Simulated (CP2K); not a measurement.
Crystal: TiAs.

```
Ti As
1.0
     3.58633    0.00000    0.00000
     0.00000    3.58633    0.00000
     0.00000    0.00000    2.80932
Ti As
1 1
Direct
  0.00000 0.00000 0.00000
  0.50000 0.50000 0.00000
```

The cell was built by a generator and needn't be a form met in nature.

```yaml
Program: CP2K 2026.2
Task: relaxation of cell and atoms
Functional: PBE
Potentials_or_basis: POTENTIAL_UZH Ti GTH-PBE-q12, As GTH-PBE-q5; TZVP-MOLOPT-PBE-GTH basis
Density_cutoff: 6123 eV
k_mesh: 6 × 6 × 7
Occupations: fermi-dirac, width 0.0259 eV
Spin: no spin polarisation
```

At the start: pressure 5.1 GPa; volume 18.07 Å³/atom.

Q: Where does the relaxation end?

A: Over 11 steps the energy falls by 18.8 meV/atom and the volume is 18.74 Å³/atom (+3.7 %); space group P4/mmm (No. 123, to 0.05 Å).

The path:
| step | energy change (eV) | largest force (eV/Å) | volume (Å³) |
| --- | --- | --- | --- |
| 1 | 0.0000 | 0.0000 | 36.13 |
| 2 | -0.0042 | 0.0000 | 36.24 |
| 3 | -0.0334 | 0.0000 | 37.64 |
| 4 | -0.0340 | 0.0000 | 37.82 |
| 5 | -0.0343 | 0.0000 | 37.88 |
| 6 | -0.0352 | 0.0000 | 37.96 |
| 7 | -0.0361 | 0.0000 | 37.91 |
| 8 | -0.0371 | 0.0000 | 37.70 |
| 9 | -0.0375 | 0.0000 | 37.49 |
| 10 | -0.0375 | 0.0000 | 37.48 |
| 11 | -0.0375 | 0.0000 | 37.48 |

Final structure:
```cif
data_structure
_symmetry_space_group_name_H-M 'P 1'
_symmetry_Int_Tables_number 1
_cell_length_a 3.6715
_cell_length_b 3.6715
_cell_length_c 2.7801
_cell_angle_alpha 90.000
_cell_angle_beta 90.000
_cell_angle_gamma 90.000
_cell_volume 37.48
loop_
_atom_site_label
_atom_site_type_symbol
_atom_site_fract_x
_atom_site_fract_y
_atom_site_fract_z
_atom_site_occupancy
Ti1 Ti 0.00000 0.00000 0.00000 1
As1 As 0.50000 0.50000 0.00000 1
```

Caveat: the basis of atomic orbitals isn't converged, which shifts pressures, moduli and gaps.

Run time: the PBE cell relaxation behind this (2 atoms in its input) needed 3 min on one thread of Arm Neoverse V1. Command: `OMP_NUM_THREADS=1 cp2k.psmp -i tias_vcrelax.inp -o tias_vcrelax.out`. The host was shared, so the time is rough.
